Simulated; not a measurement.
## Two states of TiTe

```
Ti Te
1.0
     5.96062    2.98031    2.98031
     2.98031    5.96062    2.98031
     2.98031    2.98031    5.96062
Ti Te
2 2
Direct
  0.00000 0.00000 0.00000
  0.50000 0.50000 0.50000
  0.25000 0.25000 0.25000
  0.75000 0.75000 0.75000
```

Level: PBE, with U_eff = 6.55 eV on Ti d (all-electron-ortho-atomic projectors); 420 eV; 6×6×6 Γ-centred mesh; fermi-dirac occupations (width 0.0361 eV); the program, fixed geometry.

State A: Ti1 up, Ti2 down (collinear spin). State B: Ti1 up, Ti2 up (collinear spin).

Q: Which state is lower, and how do they differ?

A: State A is lower by 7.6 meV an atom at zero smearing.

| state | free energy (meV/atom) | largest moment in a small sphere (μB) | net moment (μB/cell) | gap on mesh (eV) | pressure (GPa) | largest force (eV/Å) |
| --- | --- | --- | --- | --- | --- | --- |
| A | 0.0 | 1.76 | 0.00 | 2.06 | 6.3 | 0.00 |
| B | 7.6 | 1.75 | 4.00 | 1.67 | 6.5 | 0.00 |

Origin: a known structure type with other elements, at an estimated volume, so it need not be a known compound. Caveats: no spin-orbit coupling, which can shift this gap by tenths of an eV.

Of two timed runs behind this (inputs of 4 atoms), the shorter took 47 s of wall time and the longer 3.5 min, on one thread (processor not recorded). The program was a development build.
